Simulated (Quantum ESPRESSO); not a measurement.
ZrAs under changes of volume

One of the cells (21.873 Å³/atom); the others are scaled copies at fixed shape and fractional positions:

```
Zr As
1.0
     2.94855    0.00000    0.00000
    -1.47428    2.55352    0.00000
     0.00000    0.00000    5.81008
Zr As
1 1
Direct
  0.00000 0.00000 0.38863
  0.00000 0.00000 0.98608
```

The cell was built by a generator and needn't be a form met in nature.

| Quantity | Value |
| --- | --- |
| Program | Quantum ESPRESSO 7.5 |
| Functional | PBEsol |
| Dispersion | D3(BJ) |
| Potentials or basis | PseudoDojo 0.4.1 SR PBE standard |
| Cutoff | 1143 eV |
| Density cutoff | 4572 eV |
| k mesh | 10 × 10 × 5 |
| Occupations | fermi-dirac, width 0.1 eV |
| Spin | no spin polarisation |

| volume (Å³/atom) | energy over the lowest point (meV/atom) | pressure (GPa) | largest force (eV/Å) |
| --- | --- | --- | --- |
| 20.560 | 145.42 | 15.6 | 5.902 |
| 20.998 | 106.17 | 13.1 | 5.479 |
| 21.435 | 73.59 | 10.7 | 5.081 |
| 21.873 | ? | ? | ? |
| 22.310 | 26.38 | 6.6 | 4.352 |
| 22.747 | 10.80 | 4.8 | 4.018 |
| 23.185 | 0.00 | 3.2 | 3.703 |

Question: What does the run at 21.873 Å³/atom give?

Answer: Energy over the lowest point 47.16 meV/atom; pressure 8.6 GPa; largest force 4.706 eV/Å.

Worked out: A Birch-Murnaghan fit of order 3 (a polynomial in V^(-2/3)) to the other rows has no minimum within the range. It gives 47.14 meV/atom at 21.873 Å³/atom, against the run's 47.16, and -dE/dV = 8.6 GPa, against 8.6.

Energies are extrapolated to zero smearing.

Caveats: the potentials were made for another functional, which shifts forces and pressure.

Cost: 7 timed runs behind this (inputs of 2 atoms) needed 29 to 47 s of wall time each (median 41 s), on one thread of Intel Xeon Platinum 8488C (Sapphire Rapids). Launch command: `OMP_NUM_THREADS=1 pw.x -in pw.in > pw.out`. The hosts were shared with other jobs.
